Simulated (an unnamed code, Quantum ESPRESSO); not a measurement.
# blue phosphorene, 2 layers, AB stacking against a metal electrode, part 2 of 5

Aim: potential against charge for blue phosphorene, 2 layers, AB stacking facing a metal electrode, and the capacitance that follows.

Quantum ESPRESSO 7.5; plane-wave DFT, PBE, GBRV ultrasoft pseudopotentials; geometry by the unnamed code with PAW datasets.

So far: The structure; Geometry from the unnamed code.

**3. Self-consistent run: charge -0.028 e**

ESM with bc3 puts vacuum below and a metal electrode at the cell's upper end, z = c/2, which holds the counter charge and sets the zero of potential. tot_charge counts missing electrons, so a negative value adds electrons. The energies and forces that the log prints for charged cells are not used here.

Level of this step: plane-wave DFT, PBE, GBRV ultrasoft pseudopotentials (Quantum ESPRESSO 7.5).

q0.in reads:

```
&control
  prefix = 'q0'
  outdir = './out'
  pseudo_dir = './pseudo'
  calculation = 'scf'
  tprnfor = .true.
/
&system
  ibrav = 0
  nat = 4
  ntyp = 1
  ecutwfc = 40
  ecutrho = 200
  occupations = 'smearing'
  smearing = 'fd'
  degauss = 0.004
  assume_isolated = 'esm'
  esm_bc = 'bc3'
  tot_charge = -0.028
/
&electrons
  conv_thr = 1e-08
  mixing_beta = 0.4
  electron_maxstep = 120
  mixing_mode = 'local-TF'
/
ATOMIC_SPECIES
  P   30.9738  p_pbe_v1.5.uspp.F.UPF
CELL_PARAMETERS angstrom
  3.25757141698350 -0.00000000000000 -0.00000000000000
  -1.62878570849175 2.82113960174978 0.00000000000000
  -0.00000000000000 -0.00000000000000 21.78000000000000
ATOMIC_POSITIONS crystal
  P   0.666666666667 0.333333333333 -0.087647134746
  P   0.333333333333 0.666666666667 -0.030578729170
  P   -0.000000000000 -0.000000000000 0.122406096520
  P   0.666666666667 0.333333333333 0.179474499300
K_POINTS automatic
  24 24 1 0 0 0
```

Launch:

```sh
$ OMP_NUM_THREADS=1 mpirun -n 4 pw.x -nk 4 -in q0.in > q0.out
```

The program printed:

```text
Program PWSCF v.7.5 starts
[citation notice left out]

     Parallel version (MPI & OpenMP), running on       4 processor cores
     Number of MPI processes:                 4
     Threads/MPI process:                     1

     MPI processes distributed on     1 nodes
[...]
Current dimensions of program PWSCF are:
     Max number of different atomic species (ntypx) = 10
     Max number of k-points (npk) =  40000
     Max angular momentum in pseudopotentials (lmaxx) =  4
     Message from routine setup:
     using ibrav=0 with symmetry is DISCOURAGED, use correct ibrav instead

     K-points division:     npool     =       4
     Subspace diagonalization in iterative solution of the eigenvalue problem:
     a serial algorithm will be used

     G-vector sticks info
     --------------------
     sticks:   dense  smooth     PW     G-vecs:    dense   smooth      PW
     Sum         511     421    121                64475    46245    7795

     Using Slab Decomposition

     bravais-lattice index     =            0
     lattice parameter (alat)  =       6.1559  a.u.
     unit-cell volume          =    1350.7439 (a.u.)^3
     number of atoms/cell      =            4
     number of atomic types    =            1
     number of electrons       =        20.03
     number of Kohn-Sham states=           14
     kinetic-energy cutoff     =      40.0000  Ry
     charge density cutoff     =     200.0000  Ry
     scf convergence threshold =      1.0E-08
     mixing beta               =       0.4000
     number of iterations used =            8  local-TF  mixing
     Exchange-correlation=  SLA  PW   PBX  PBC
                           (   1   4   3   4   0   0   0)

     Effective Screening Medium Method
     =================================
     Boundary Conditions: Vacuum-Slab-Metal
     total charge in unit cell        =  -0.0280
     grid points for fit at edges     =        4

     celldm(1)=   6.155918  celldm(2)=   0.000000  celldm(3)=   0.000000
     celldm(4)=   0.000000  celldm(5)=   0.000000  celldm(6)=   0.000000

     crystal axes: (cart. coord. in units of alat)
               a(1) = (   1.000000  -0.000000  -0.000000 )
               a(2) = (  -0.500000   0.866025   0.000000 )
               a(3) = (  -0.000000  -0.000000   6.685962 )

     reciprocal axes: (cart. coord. in units 2 pi/alat)
               b(1) = (  1.000000  0.577350  0.000000 )
               b(2) = (  0.000000  1.154701  0.000000 )
               b(3) = (  0.000000  0.000000  0.149567 )

     PseudoPot. # 1 for P  read from file:
     ./pseudo/p_pbe_v1.5.uspp.F.UPF
     Pseudo is Ultrasoft + core correction, Zval =  5.0
     Generated by new atomic code, or converted to UPF format
     Using radial grid of  903 points,  6 beta functions with:
                l(1) =   0
                l(2) =   0
                l(3) =   1
                l(4) =   1
                l(5) =   2
                l(6) =   2
     Q(r) pseudized with  8 coefficients,  rinner =    1.300   1.300   1.300
                                                       1.300   1.300

     atomic species   valence    mass     pseudopotential
     P                 5.00    30.97380     P ( 1.00)

      6 Sym. Ops. (no inversion) found

   Cartesian axes

     site n.     atom                  positions (alat units)
         1        P      tau(   1) = (   0.5000000   0.2886751  -0.5860054  )
         2        P      tau(   2) = (  -0.0000000   0.5773503  -0.2044482  )
         3        P      tau(   3) = (   0.0000000   0.0000000   0.8184026  )
         4        P      tau(   4) = (   0.5000000   0.2886751   1.1999598  )

     number of k points=    61  Fermi-Dirac smearing, width (Ry)=  0.0040
                       cart. coord. in units 2pi/alat
        k(    1) = (   0.0000000   0.0000000   0.0000000), wk =   0.0034722
        k(    2) = (   0.0000000   0.0481125   0.0000000), wk =   0.0208333
        k(    3) = (   0.0000000   0.0962250   0.0000000), wk =   0.0208333
        k(    4) = (   0.0000000   0.1443376   0.0000000), wk =   0.0208333
        k(    5) = (   0.0000000   0.1924501   0.0000000), wk =   0.0208333
        k(    6) = (   0.0000000   0.2405626   0.0000000), wk =   0.0208333
        k(    7) = (   0.0000000   0.2886751   0.0000000), wk =   0.0208333
        k(    8) = (   0.0000000   0.3367877   0.0000000), wk =   0.0208333
        k(    9) = (   0.0000000   0.3849002   0.0000000), wk =   0.0208333
        k(   10) = (   0.0000000   0.4330127   0.0000000), wk =   0.0208333
[...]
k(   61) = (   0.3333333   0.5773503   0.0000000), wk =   0.0069444

     Dense  grid:    64475 G-vectors     FFT dimensions: (  27,  27, 192)

     Smooth grid:    46245 G-vectors     FFT dimensions: (  25,  25, 180)

     Initial potential from superposition of free atoms

     starting charge      19.9994, renormalised to      20.0280

     negative rho (up, down):  7.811E-05 0.000E+00
     Starting wfcs are   16 randomized atomic wfcs

     Self-consistent Calculation

     iteration #  1     ecut=    40.00 Ry     beta= 0.40
     Davidson diagonalization with overlap
     ethr =  1.00E-02,  avg # of iterations =  4.2

     Threshold (ethr) on eigenvalues was too large:
     Diagonalizing with lowered threshold

     Davidson diagonalization with overlap
     ethr =  6.38E-04,  avg # of iterations =  7.4

     negative rho (up, down):  1.110E-04 0.000E+00

     total energy              =     -62.04618850 Ry
     estimated scf accuracy    <       0.10327511 Ry

     iteration #  2     ecut=    40.00 Ry     beta= 0.40
[...]
negative rho (up, down):  1.069E-03 0.000E+00

[...]
total energy              =     -62.03732675 Ry
     estimated scf accuracy    <       0.05934460 Ry

     iteration #  3     ecut=    40.00 Ry     beta= 0.40
[...]
negative rho (up, down):  1.169E-03 0.000E+00

[...]
total energy              =     -62.05767214 Ry
     estimated scf accuracy    <       0.00929804 Ry

     iteration #  4     ecut=    40.00 Ry     beta= 0.40
[...]
c_bands:  1 eigenvalues not converged
     c_bands:  1 eigenvalues not converged
     c_bands:  1 eigenvalues not converged
     c_bands:  1 eigenvalues not converged
[...]
c_bands:  1 eigenvalues not converged
     c_bands:  2 eigenvalues not converged
     c_bands:  2 eigenvalues not converged
     c_bands:  2 eigenvalues not converged
     c_bands:  1 eigenvalues not converged
     c_bands:  2 eigenvalues not converged
     c_bands:  1 eigenvalues not converged
[...]
negative rho (up, down):  4.890E-05 0.000E+00

[...]
total energy              =     -62.06514791 Ry
     estimated scf accuracy    <       0.00069158 Ry

     iteration #  8     ecut=    40.00 Ry     beta= 0.40
[...]
c_bands:  1 eigenvalues not converged
     c_bands:  1 eigenvalues not converged
     c_bands:  1 eigenvalues not converged
     c_bands:  2 eigenvalues not converged
     c_bands:  2 eigenvalues not converged
     c_bands:  1 eigenvalues not converged
     c_bands:  1 eigenvalues not converged
     c_bands:  1 eigenvalues not converged
     c_bands:  1 eigenvalues not converged
     c_bands:  1 eigenvalues not converged
     c_bands:  1 eigenvalues not converged
[...]
negative rho (up, down):  9.224E-05 0.000E+00

[...]
total energy              =     -62.06574032 Ry
     estimated scf accuracy    <       0.00023044 Ry

     iteration #  9     ecut=    40.00 Ry     beta= 0.40
[...]
c_bands:  1 eigenvalues not converged
     c_bands:  2 eigenvalues not converged
     c_bands:  1 eigenvalues not converged
     c_bands:  2 eigenvalues not converged
[...]
negative rho (up, down):  3.963E-05 0.000E+00

[...]
total energy              =     -62.06598571 Ry
     estimated scf accuracy    <       0.00014357 Ry

     iteration # 10     ecut=    40.00 Ry     beta= 0.40
[...]
c_bands:  1 eigenvalues not converged
     c_bands:  2 eigenvalues not converged
[...]
negative rho (up, down):  5.537E-05 0.000E+00

[...]
total energy              =     -62.06610406 Ry
     estimated scf accuracy    <       0.00009389 Ry

     iteration # 11     ecut=    40.00 Ry     beta= 0.40
[...]
c_bands:  1 eigenvalues not converged
     c_bands:  1 eigenvalues not converged
     c_bands:  1 eigenvalues not converged
     c_bands:  1 eigenvalues not converged
[...]
negative rho (up, down):  5.129E-05 0.000E+00

[...]
total energy              =     -62.06614095 Ry
     estimated scf accuracy    <       0.00001372 Ry

     iteration # 12     ecut=    40.00 Ry     beta= 0.40
[...]
c_bands:  1 eigenvalues not converged
     c_bands:  1 eigenvalues not converged
[...]
negative rho (up, down):  4.182E-05 0.000E+00

[...]
total energy              =     -62.06615655 Ry
     estimated scf accuracy    <       0.00002385 Ry

     iteration # 13     ecut=    40.00 Ry     beta= 0.40
[...]
c_bands:  1 eigenvalues not converged
     c_bands:  1 eigenvalues not converged
[...]
negative rho (up, down):  6.403E-05 0.000E+00

[...]
total energy              =     -62.06615278 Ry
     estimated scf accuracy    <       0.00000919 Ry

     iteration # 14     ecut=    40.00 Ry     beta= 0.40
[...]
c_bands:  1 eigenvalues not converged
     c_bands:  2 eigenvalues not converged
[...]
negative rho (up, down):  1.060E-04 0.000E+00

[...]
total energy              =     -62.06615421 Ry
     estimated scf accuracy    <       0.00000388 Ry

     iteration # 15     ecut=    40.00 Ry     beta= 0.40
[...]
negative rho (up, down):  1.077E-04 0.000E+00

[...]
total energy              =     -62.06614904 Ry
     estimated scf accuracy    <       0.00000085 Ry

     iteration # 16     ecut=    40.00 Ry     beta= 0.40
[...]
negative rho (up, down):  1.389E-04 0.000E+00

[...]
total energy              =     -62.06612653 Ry
     estimated scf accuracy    <       0.00000035 Ry

     iteration # 17     ecut=    40.00 Ry     beta= 0.40
[...]
c_bands:  1 eigenvalues not converged
[...]
negative rho (up, down):  1.534E-04 0.000E+00

[...]
total energy              =     -62.06611251 Ry
     estimated scf accuracy    <       0.00000023 Ry

     iteration # 18     ecut=    40.00 Ry     beta= 0.40
[...]
negative rho (up, down):  1.614E-04 0.000E+00

[...]
total energy              =     -62.06610646 Ry
     estimated scf accuracy    <       0.00000011 Ry

     iteration # 19     ecut=    40.00 Ry     beta= 0.40
[...]
negative rho (up, down):  1.597E-04 0.000E+00

[...]
total energy              =     -62.06611288 Ry
     estimated scf accuracy    <       0.00000004 Ry

     iteration # 20     ecut=    40.00 Ry     beta= 0.40
[...]
negative rho (up, down):  1.700E-04 0.000E+00

[...]
End of self-consistent calculation

          k = 0.0000 0.0000 0.0000 (  5807 PWs)   bands (ev):

   -17.2957 -17.1403  -9.8576  -9.1587  -4.1518  -3.1187  -3.1187  -2.9810
    -2.9810  -2.6174   0.8914   0.9038   0.9048   1.0731

          k = 0.0000 0.0481 0.0000 (  5797 PWs)   bands (ev):

   -17.2673 -17.1118  -9.8358  -9.1397  -4.1335  -3.3817  -3.2426  -3.1880
    -3.0497  -2.6000   0.8135   0.9916   0.9947   1.0868

          k = 0.0000 0.0962 0.0000 (  5773 PWs)   bands (ev):

   -17.1819 -17.0265  -9.7721  -9.0850  -4.1107  -3.9986  -3.8621  -3.3750
    -3.2354  -2.5634   0.5890   0.7629   1.2284   1.2367

          k = 0.0000 0.1443 0.0000 (  5767 PWs)   bands (ev):

   -17.0401 -16.8849  -9.6720  -9.0031  -4.8245  -4.6805  -3.9627  -3.6349
    -3.4939  -2.5177   0.2744   0.4422   1.3994   1.5439

          k = 0.0000 0.1925 0.0000 (  5749 PWs)   bands (ev):

   -16.8426 -16.6877  -9.5490  -8.9151  -5.6577  -5.4979  -3.9254  -3.8442
    -3.7833  -2.4795  -0.0782   0.0762   1.6167   1.8620

          k = 0.0000 0.2406 0.0000 (  5745 PWs)   bands (ev):

   -16.5906 -16.4360  -9.4353  -8.8717  -6.4458  -6.2433  -4.2170  -4.0740
    -3.7092  -2.4795  -0.4267  -0.2819   1.8691   2.1172

[...]
the Fermi energy is    -1.2815 ev

!    total energy              =     -62.06611202 Ry
     estimated scf accuracy    <          8.3E-09 Ry
     smearing contrib. (-TS)   =      -0.00025586 Ry
     internal energy E=F+TS    =     -62.06585616 Ry

     The total energy is F=E-TS. E is the sum of the following terms:
     one-electron contribution =   -4913.92336170 Ry
     hartree contribution      =    2460.10798530 Ry
     xc contribution           =     -23.59667029 Ry
     ewald contribution        =    2415.34619054 Ry

     convergence has been achieved in  20 iterations

     negative rho (up, down):  1.700E-04 0.000E+00

     Forces acting on atoms (cartesian axes, Ry/au):

     atom    1 type  1   force =     0.00000000    0.00000000   -0.00186342
     atom    2 type  1   force =     0.00000000    0.00000000   -0.00357560
     atom    3 type  1   force =     0.00000000    0.00000000    0.00482847
     atom    4 type  1   force =     0.00000000    0.00000000    0.00090726

     Total force =     0.006356     Total SCF correction =     0.000153

[...]
=------------------------------------------------------------------------------=
   JOB DONE.
=------------------------------------------------------------------------------=
[...]
```

This step gave:

* Fermi energy: -1.282 eV
* vacuum line at the lower end of the cell, over the Fermi level: 4.543 eV
* slope of the potential above: -0.5520 eV/Å
* vacuum line at the upper end of the cell, over the Fermi level: 1.282 eV

The potential energy, planar mean oscillates, so the rows of the table below give means over windows of 2.27 Å about each position, cut where the curve ends. Its maxima inside the range that stand out by 2 % of the span (Å: eV): -1.2: -10.2, 1.0: 3.62, 3.3: -10.3, 5.9: 3.80. Its minima: -1.8: -14.7, -0.7: -14.8, 2.7: -14.9, 3.9: -15.0.

Electrostatic potential energy of an electron; zero at the Fermi level. The potential energy, planar mean by z; means over each step:

```
z (Å)  potential energy, planar mean (eV)
-9.76                                4.54
-7.49                                4.54
-5.22                                4.53
-2.95                               -1.55
-0.68                               -9.04
 1.59                               -1.66
 3.86                               -9.43
 6.13                                3.50
 8.40                                2.65
10.67                                1.68
```

The run needed 20 iterations to bring the estimated error under 1e-08 Ry.

Inside the slab this potential holds the local part of the pseudopotentials, which can be repulsive at the nuclei; only its value in the vacuum has a meaning of its own.

Gauss's law asks for a slope of 180.95 q/A = -0.551 eV/Å in the gap; the run gives -0.552.

**4. Ground state: charge -0.014 e**

The charge is stepped; where the run before has converged, its density is the start.

q1.in is the input of step 3 with these lines changed:

```diff
@@ -1,3 +1,3 @@
 &control
-  prefix = 'q0'
+  prefix = 'q1'
   outdir = './out'
@@ -18,3 +18,3 @@
   esm_bc = 'bc3'
-  tot_charge = -0.028
+  tot_charge = -0.014
 /
@@ -25,2 +25,3 @@
   mixing_mode = 'local-TF'
+  startingpot = 'file'
 /
```

Launch:

```sh
$ cp -r out/q0.save out/q1.save
$ OMP_NUM_THREADS=1 mpirun -n 4 pw.x -nk 4 -in q1.in > q1.out
```

The program printed:

```text
[banner, memory and clock lines left out]
Program PWSCF v.7.5 starts
[...]
Message from routine setup:
[...]
number of electrons       =        20.01
     number of Kohn-Sham states=           14
     kinetic-energy cutoff     =      40.0000  Ry
     charge density cutoff     =     200.0000  Ry
[...]
number of k points=    61  Fermi-Dirac smearing, width (Ry)=  0.0040
[...]
Dense  grid:    64475 G-vectors     FFT dimensions: (  27,  27, 192)
[...]
The initial density is read from file :
[...]
negative rho (up, down):  1.699E-04 0.000E+00
     Starting wfcs are   16 randomized atomic wfcs
[...]
negative rho (up, down):  1.185E-04 0.000E+00
[...]
estimated scf accuracy    <       0.01288039 Ry
[...]
negative rho (up, down):  1.094E-04 0.000E+00
[...]
estimated scf accuracy    <       0.00898796 Ry
[...]
negative rho (up, down):  1.479E-04 0.000E+00
[...]
estimated scf accuracy    <       0.00176251 Ry
[...]
negative rho (up, down):  9.535E-05 0.000E+00
[...]
estimated scf accuracy    <       0.00053426 Ry
[...]
negative rho (up, down):  1.347E-05 0.000E+00
[...]
estimated scf accuracy    <       0.00040252 Ry
[...]
negative rho (up, down):  1.155E-05 0.000E+00
[...]
estimated scf accuracy    <       0.00023891 Ry
[...]
negative rho (up, down):  1.602E-05 0.000E+00
[...]
estimated scf accuracy    <       0.00002261 Ry
[...]
negative rho (up, down):  3.469E-05 0.000E+00
[...]
estimated scf accuracy    <       0.00024830 Ry
[...]
negative rho (up, down):  9.408E-05 0.000E+00
[...]
estimated scf accuracy    <       0.00000798 Ry
[...]
negative rho (up, down):  1.166E-04 0.000E+00
[...]
estimated scf accuracy    <       0.00000311 Ry
[...]
negative rho (up, down):  1.214E-04 0.000E+00
[...]
estimated scf accuracy    <       0.00000186 Ry
[...]
negative rho (up, down):  1.172E-04 0.000E+00
[...]
estimated scf accuracy    <       0.00000107 Ry
[...]
negative rho (up, down):  1.657E-04 0.000E+00
[...]
estimated scf accuracy    <       0.00000025 Ry
[...]
negative rho (up, down):  1.626E-04 0.000E+00
[...]
estimated scf accuracy    <       0.00000052 Ry
[...]
negative rho (up, down):  1.654E-04 0.000E+00
[...]
estimated scf accuracy    <       0.00000004 Ry
[...]
negative rho (up, down):  1.739E-04 0.000E+00
[...]
estimated scf accuracy    <       0.00000017 Ry
[...]
negative rho (up, down):  1.781E-04 0.000E+00
[...]
estimated scf accuracy    <       0.00000003 Ry
[...]
negative rho (up, down):  1.789E-04 0.000E+00
[...]
estimated scf accuracy    <       0.00000001 Ry
[...]
negative rho (up, down):  1.798E-04 0.000E+00
[...]
the Fermi energy is    -2.9015 ev
!    total energy              =     -62.06395995 Ry
     estimated scf accuracy    <          1.7E-09 Ry
     smearing contrib. (-TS)   =      -0.00016412 Ry
     internal energy E=F+TS    =     -62.06379583 Ry
[...]
one-electron contribution =   -4911.60324414 Ry
     hartree contribution      =    2457.78392031 Ry
     xc contribution           =     -23.59066254 Ry
     ewald contribution        =    2415.34619054 Ry
     convergence has been achieved in  19 iterations
     negative rho (up, down):  1.798E-04 0.000E+00
[...]
Total force =     0.005855     Total SCF correction =     0.000151
[...]
```

Read from the output:

| Item | Value |
| --- | --- |
| Fermi energy | -2.901 eV |
| vacuum line at the lower end of the cell, over the Fermi level | 4.557 eV |
| slope of the potential above | -0.2760 eV/Å |
| vacuum line at the upper end of the cell, over the Fermi level | 2.902 eV |

The electrode's potential over the Fermi level goes from 1.282 to 2.902 eV, the far face's from 4.543 to 4.557 eV.

(Continued in part 3 of 5.)

[Logs are printed without paths, hosts, clocks, repeated set-up lines and the standing remarks that a program may print on its own settings, such as how far it seeks lower states.]

[Hosts, paths, dates, database ids (printed as entryN), source tags and the programs' standing remarks are cut or masked in the printed files.]

[Maps of the electrostatic potential energy from the unnamed code leave out the sawtooth potential of an applied field or a dipole correction, so their vacuum need not be flat; planar profiles and work functions include it.]
